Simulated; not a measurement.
## Migration: Be started in the widest void in zincblende InP, 65 atoms, charge 0

Computed with DFT, PBEsol, PAW, plane waves.

Command:

```sh
dft run in.yaml --threads 8 --pin off --max-ram 118750MiB --runs-dir r --events-out ev --progress --plain --backend cuda --devices 0, --max-vram 170GiB
```

The input less its lattice and atoms:

```yaml
crystal:
  symmetry: { detect: false }
kpoints:
  mp_grid: { grid: [1, 1, 1], shift: [0.25, 0.25, 0.25] }
hamiltonian:
  xc: pbesol
scf:
  occupations: { method: fermi_dirac, width: 0.01 }
neb:
  images: 5
  f_tol: 0.06
  max_iterations: 90
  relax_end_points: true
```

First end, relaxed:

```xyz
65
Lattice="11.7560 0.0000 0.0000 0.0000 11.7560 0.0000 0.0000 0.0000 11.7560" Properties=species:S:1:pos:R:3 pbc="T T T"
In    0.0023    0.0087    0.0046
In   11.6974   11.7038    5.8640
In   11.6973    5.8681   11.6992
In    0.1177    5.9120    5.9081
In    5.8618   11.7038   11.6992
In    5.9059    0.1240    5.9083
In    5.9054    5.9118    0.1200
In    5.2791    5.2853    5.2813
In    2.9594    2.9658    0.0541
In    2.9076    2.9141    6.1920
In    2.9569    8.8724    0.0064
In    2.9677    8.9341    5.9295
In    8.8662    2.9634    0.0064
In    8.9279    2.9742    5.9297
In    8.8163    8.8225   11.7435
In    8.7088    8.7151    5.9628
In    2.9591    0.0593    2.9613
In    2.9566    0.0106    8.8685
In    2.9074    6.1957    2.9092
In    2.9674    5.9344    8.9299
In    8.8660    0.0106    2.9587
In    8.8163   11.7478    8.8188
In    8.9276    5.9341    2.9694
In    8.7087    5.9663    8.7109
In    0.0527    2.9656    2.9614
In    0.0041    2.9632    8.8687
In    0.0041    8.8724    2.9587
In   11.7415    8.8225    8.8189
In    6.1895    2.9139    2.9094
In    5.9281    2.9740    8.9300
In    5.9276    8.9339    2.9695
In    5.9603    8.7150    8.7109
P     1.4690    1.4756    1.4707
P     1.3699    1.3766    7.4157
P     1.3698    7.4196    1.3720
P     1.5479    7.3951    7.3906
P     7.4133    1.3765    1.3720
P     7.3889    1.5542    7.3908
P     7.3884    7.3948    1.5498
P     7.1013    7.1074    7.1034
P     4.3771    4.3836    1.6464
P     4.4096    4.4162    7.5312
P     4.4135   10.3312    1.4901
P     4.4693   10.3636    7.3845
P    10.3248    4.4200    1.4902
P    10.3574    4.4757    7.3844
P    10.2843   10.2908    1.4634
P    10.2361   10.2423    7.3381
P     4.3777    1.6509    4.3797
P     4.4138    1.4945   10.3263
P     4.4096    7.5347    4.4114
P     4.4697    7.3886   10.3594
P    10.3242    1.4944    4.4157
P    10.2844    1.4677   10.2868
P    10.3571    7.3885    4.4716
P    10.2355    7.3419   10.2378
P     1.6445    4.3839    4.3796
P     1.4881    4.4201   10.3265
P     1.4880   10.3308    4.4156
P     1.4614   10.2908   10.2867
P     7.5286    4.4161    4.4114
P     7.3822    4.4760   10.3596
P     7.3821   10.3635    4.4715
P     7.3356   10.2420   10.2380
Be    3.8204    3.8270    3.8223
```

The last end differs by the jump below and was relaxed too.

Atom 65 (Be) jumps. The converged band:

| image | path length (Å) | energy (eV) | x of the mover (Å) | y (Å) | z (Å) |
| --- | --- | --- | --- | --- | --- |
| 0 | 0.00 | 0.000 | 3.820 | 3.827 | 3.822 |
| 1 | 0.31 | 0.117 | 3.794 | 3.800 | 3.796 |
| 2 | 0.62 | 0.248 | 3.694 | 3.700 | 3.696 |
| 3 | 1.06 | 0.009 | 3.515 | 3.521 | 3.517 |
| 4 | 1.49 | -0.207 | 3.331 | 3.337 | 3.333 |
| 5 | 1.93 | -0.289 | 3.149 | 3.155 | 3.151 |
| 6 | 2.37 | -0.311 | 2.953 | 2.959 | 2.955 |

Highest image (2):

```xyz
65
Lattice="11.7560 0.0000 0.0000 0.0000 11.7560 0.0000 0.0000 0.0000 11.7560" Properties=species:S:1:pos:R:3 pbc="T T T"
In   11.7345   11.7409   11.7366
In   11.6891   11.6954    5.8528
In   11.6891    5.8571   11.6912
In    0.1294    5.8854    5.8812
In    5.8507   11.6954   11.6912
In    5.8790    0.1358    5.8812
In    5.8790    5.8854    0.1316
In    5.5655    5.5719    5.5677
In    2.9316    2.9380    0.0400
In    2.9066    2.9130    6.1576
In    2.9459    8.8633    0.0021
In    2.9572    8.9169    5.9310
In    8.8570    2.9523    0.0021
In    8.9105    2.9636    5.9310
In    8.8038    8.8102   11.7357
In    8.7233    8.7296    5.9030
In    2.9316    0.0442    2.9337
In    2.9459    0.0063    8.8591
In    2.9066    6.1619    2.9087
In    2.9572    5.9352    8.9127
In    8.8570    0.0063    2.9480
In    8.8038   11.7399    8.8060
In    8.9105    5.9352    2.9593
In    8.7232    5.9072    8.7254
In    0.0378    2.9380    2.9337
In    0.0000    2.9523    8.8591
In    0.0000    8.8633    2.9480
In   11.7335    8.8102    8.8060
In    6.1555    2.9129    2.9087
In    5.9289    2.9636    8.9127
In    5.9289    8.9169    2.9594
In    5.9009    8.7296    8.7254
P     1.4417    1.4481    1.4438
P     1.3737    1.3801    7.3975
P     1.3737    7.4017    1.3759
P     1.5356    7.3809    7.3767
P     7.3954    1.3801    1.3759
P     7.3745    1.5420    7.3767
P     7.3745    7.3809    1.5378
P     7.1533    7.1597    7.1554
P     4.3349    4.3413    1.6691
P     4.3986    4.4050    7.4989
P     4.4095   10.3168    1.4863
P     4.4582   10.3693    7.3662
P    10.3105    4.4158    1.4863
P    10.3629    4.4646    7.3662
P    10.2722   10.2786    1.4591
P    10.2272   10.2336    7.3311
P     4.3349    1.6733    4.3370
P     4.4095    1.4906   10.3126
P     4.3986    7.5031    4.4007
P     4.4583    7.3704   10.3651
P    10.3104    1.4906    4.4116
P    10.2722    1.4633   10.2743
P    10.3629    7.3704    4.4604
P    10.2272    7.3353   10.2294
P     1.6669    4.3413    4.3370
P     1.4842    4.4158   10.3126
P     1.4842   10.3168    4.4116
P     1.4569   10.2786   10.2743
P     7.4967    4.4050    4.4007
P     7.3641    4.4646   10.3651
P     7.3641   10.3693    4.4604
P     7.3289   10.2336   10.2294
Be    3.6941    3.7005    3.6962
```

Problem. What are the barriers forward and back?

Solution. 0.248 eV forward and 0.559 eV back, at the single k point (¼, ¼, ¼) without its symmetry partners. The two differ because the ends are different sites or relaxed into different distortions; from the lower end the barrier is the larger one. The one k point singles out an axis, so the ends can be distorted along it and jumps that symmetry makes equal can differ. The highest image climbed; that it is a first-order saddle isn't proved.

Time: 29 s of wall time on one NVIDIA GB200 with 8 processor threads, on a host shared with other runs; peak host memory 3 GiB.
